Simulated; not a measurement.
Method: DFT PBE, scalar-relativistic, plane waves, PAW. Settings: cutoff 420 eV, Γ-centred meshes spaced at most about 0.3 Å⁻¹, and about 0.25 Å⁻¹ or finer for metals (2π included), Gaussian smearing. Spin is collinear in cells that carry moments; the others ran without spin or lost their moments.

All energies are static (0 K, no zero-point motion).

Two forms of MoH4Cl were relaxed alike.

1. (no moments)

```
H Mo Cl
1.0
     3.05405    0.00000    0.00000
     1.50468    3.25624    0.00000
     1.16280    1.07311    6.87104
H Mo Cl
4 1 1
Direct
  0.44352 0.91837 0.37857
  0.73776 0.27297 0.45627
  0.19682 0.52323 0.25144
  0.96730 0.80784 0.45878
  0.90515 0.10063 0.24265
  0.49944 0.12696 0.96228
```

2. (parallel moments up to 0.3 μB)

```
H Mo Cl
1.0
     1.68657    0.97374    6.73127
    -1.68657    0.97374    6.73127
     0.00000   -1.94748    6.73127
H Mo Cl
4 1 1
Direct
  0.61925 0.11639 0.61925
  0.11639 0.61925 0.61925
  0.61925 0.61925 0.11639
  0.16088 0.16088 0.16088
  0.07803 0.07803 0.07803
  0.65620 0.65620 0.65620
```

**Question.** Which would you expect to be lower, and how large is the difference?

**Answer.** Cell 1 is lower, by 123 meV/atom. Cell 1 has space group P1 (No. 1), 11.4 Å³/atom and no gap on its mesh; cell 2 has space group R3m (No. 160), 11.1 Å³/atom and no gap. Counting Cl or H atoms around Mo (for each partner element, those within 1.25 times its shortest distance or 1.15 times the sum of covalent radii, where it is the nearest in units of that sum or under 1.3), cell 1 has Mo 9 and cell 2 has Mo 10. Their magnetic states differ too. In cell 1, H on its first site has 2 H at 1.65 Å, 2 Mo at 1.84–1.85 Å, 4 H at 2.03–2.09 Å, 2 H at 2.24–2.28 Å and 1 Cl at 2.87 Å; Mo has 2 H at 1.65–1.67 Å, 3 H at 1.84–1.87 Å, 2 H at 2.06–2.07 Å and 2 Cl at 2.47 Å; Cl is surrounded by 2 Mo at 2.47 Å, 1 H at 2.55 Å, 3 H at 2.87–3.02 Å and 2 Cl at 3.05 Å; 3 more sites not described. In cell 2, H on a site of symmetry m has 4 H at 1.68–1.70 Å, 2 Mo at 1.87 Å, 2 H at 1.89 Å and 1 Cl at 2.77 Å; Mo has 1 H at 1.67 Å, 6 H at 1.87 Å and 3 Cl at 2.64 Å; Cl has 3 Mo at 2.64 Å and 3 H at 2.77 Å; 1 more site not described. Origin: cell 1, invented, then shaken at random and relaxed again; cell 2, invented.

Weakly bound directions are ill-defined at this level, which has no dispersion term (P1, R3m), and this can change margins and order among such cells. With hydrogen, zero-point motion can shift such differences by 10 meV/atom or more. A magnetic state wasn't ruled out in cells without spin, among them P1. Another magnetic order may lie lower. Cells relaxed within their symmetry can be saddle points.
